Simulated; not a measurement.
Structure optimisation: ruthenium, A15

Theory: DFT, RPBE, plane waves (420 eV) with PAW, scalar-relativistic. (PAW data from PBE, frozen cores regenerated.)

k-point mesh 6×6×6, Fermi-Dirac smearing 0.1 eV, no spin polarisation. Cell and atoms relax.

Starting structure:

```
CELL_PARAMETERS angstrom
4.76864 0.00000 0.00000
0.00000 4.76864 0.00000
0.00000 0.00000 4.76864
ATOMIC_POSITIONS crystal
Ru 0.00000 0.00000 0.00000
Ru 0.50000 0.50000 0.50000
Ru 0.25000 0.00000 0.50000
Ru 0.75000 0.00000 0.50000
Ru 0.50000 0.25000 0.00000
Ru 0.50000 0.75000 0.00000
Ru 0.00000 0.50000 0.25000
Ru 0.00000 0.50000 0.75000
```

Task: What cell does the relaxation end in?

Result: Pm-3n with a = 4.871 Å; 14.45 Å³ per atom against 13.55 at the start (6.6 %).

Task: How much energy does the relaxation gain?

Result: 51.9 meV per atom.

Path of the relaxation (the plane waves are chosen anew near the end, which can shift the energy a little):

```tsv
step	E − E(final) (meV/atom)	V (Å³/atom)	P (GPa)	max force (eV/Å)
0	51.90	13.555	19.89	0.000
1	39.64	15.311	-13.53	0.000
2	1.13	14.548	-1.84	0.000
3	0.47	14.435	0.22	0.000
4	0.47	14.447	0.00	0.000
5	0.00	14.447	-0.04	0.000
```

Run time: the RPBE relaxation behind this (8 atoms in its input) took 16 s of wall time on 4 threads of Arm Neoverse V1, with a peak memory of 0.57 GiB. Command: `dft run input.yaml --threads 4 --pin off --max-ram 8192MiB --backend cpu --events-out ev --progress --plain --runs-dir out`. The host was shared, and the program was a development build.
